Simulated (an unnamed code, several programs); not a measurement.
Kesterite Cu2MgSiTe4, relaxed with PBE in the unnamed code (plane waves, PAW): it is tetragonal, I-4 (No. 82); a = 6.110 Å, c = 12.227 Å in the conventional setting, 28.53 Å³ an atom. Cu has 4 Te at 2.63 Å; Cu has 4 Te at 2.59 Å; Mg has 4 Te at 2.79 Å; Si has 4 Te at 2.59 Å; Te has 1 Si at 2.59 Å and 2 Cu at 2.59–2.63 Å and 1 Mg at 2.79 Å. The cell was then scaled with its shape and fractional coordinates held, which makes it stiffer than a relaxed compression. Simulation only: spin-unpolarised, and no claim that this is the phase found in nature.

| V (Å³/atom) | E (meV/atom) |
| --- | --- |
| 26.814 | 17.08 |
| 27.670 | 4.02 |
| 28.525 | 0.00 |
| 30.237 | 13.53 |

(1) Pass a cubic E = c₀ + c₁u + c₂u² + c₃u³, with u = V − 28.311 Å³, through these points.

(2) Where is the minimum, and what bulk modulus follows?

(3) Predict the energy and the pressure at the withheld volume, 29.381 Å³.

Results:

(1) c₀ = 0.24, c₁ = -2.252, c₂ = 5.462, c₃ = -0.3677 (meV and Å³).

(2) dE/du = 0 at u = +0.211, so V₀ = 28.52 Å³. B = V₀ d²E/dV² = 28.52 × (2c₂ + 6c₃u) = 28.52 × 10.458 = 298 meV/Å³, and 1 meV/Å³ is 0.16022 GPa: 48 GPa. A third-order Birch-Murnaghan fit to all five points gives 28.53 Å³ and 47 GPa.

(3) With u = +1.070: E ≈ 3.63 meV and P = −dE/dV ≈ -1.31 GPa. The run gives 3.57 meV and, from its stress, -1.30 GPa.

Time and hardware: 5 of the runs behind this (PBE single point; inputs of 8 atoms) needed 51 to 60 s of wall time each (median 56 s), on 2 threads of Arm Neoverse N1. Launch command: `dft run input.yaml --threads 2 --pin off --max-ram 3686MiB --backend cpu --events-out ev --progress --plain --runs-dir out`. The hosts were shared, so the times are rough. The unnamed code was a development build.
